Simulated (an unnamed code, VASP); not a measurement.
## Ni in VASP and in the unnamed code

File INCAR:

```
PREC = Accurate
ENCUT = 520
EDIFF = 1E-6
ISMEAR = -1
SIGMA = 0.1
LREAL = F
LASPH = T
NELM = 100
ALGO = Normal
ISIF = 2
LWAVE = F
LCHARG = T
GGA = CA
LELF = T
LVHAR = T
NBANDS = 17
```

The input KPOINTS:

```
Automatic mesh
0
Gamma
  12 12 12
```

File POSCAR:

```
Ni
1.0
    0.0000000000      2.5631756424      2.5631756424
    2.5631756424      0.0000000000      2.5631756424
    2.5631756424      2.5631756424      0.0000000000
Ni
2
Direct
    0.1250000000      0.1250000000      0.1250000000
    0.8750000000      0.8750000000      0.8750000000
```

Input for the unnamed code:

```yaml
crystal:
  lattice:
    - [0.0, 2.5631756424, 2.5631756424]
    - [2.5631756424, 0.0, 2.5631756424]
    - [2.5631756424, 2.5631756424, 0.0]
  atoms:
    - { symbol: Ni, position: [0.125, 0.125, 0.125] }
    - { symbol: Ni, position: [0.875, 0.875, 0.875] }
hamiltonian:
  xc: lda
  pseudopotentials:
    kind: paw
    paw:
      Ni: "pseudopotentials/Ni.paw"
basis:
  ecutwfc: 420
  fft_grid_basis: typed
kpoints:
  mp_grid: { grid: [12, 12, 12], shift: [0, 0, 0] }
magnetization:
  spin_polarized: false
scf:
  occupations: { method: fermi_dirac, width: 0.1 }
  lower_state_search: "off"
output:
  stress: true
```

Alike in both runs: task single point; functional LDA; k mesh 12 × 12 × 12; occupations fermi-dirac, width 0.1 eV; no spin polarisation.

|  | VASP | unnamed code |
| --- | --- | --- |
| version | VASP 6.6.1 | unnamed code |
| potentials or method | VASP PAW LDA potentials, release 64 (Ni) | plane waves (420 eV) with PAW, scalar-relativistic |
| plane-wave cutoff (eV) | 520 | 420 |
| valence electrons in the cell | 20 | 36 |

|  | VASP | unnamed code | unnamed code less VASP |
| --- | --- | --- | --- |
| pressure (GPa) | -10.4 | -10.4 | -0.08 |

The two sets of potentials don't hold the same shells in valence. The unnamed code warned: «pseudo_functional_mismatch».

Caveats: the run has no spin polarisation. Spin polarisation is off, so any magnetic state and its effect on volume and gap are missing.

Cost of the runs:

- unnamed code: 0.87 s of wall time on 2 threads of an Intel Xeon 6975P-C (Granite Rapids), started by `dft run input.yaml --threads 2 --pin off --max-ram 5120MiB --backend cpu --events-out ev --progress --plain --runs-dir out`.

Each run was timed once on a host shared with other jobs, which can slow it. A run may also have computed things that aren't shown. The unnamed code was a development build.
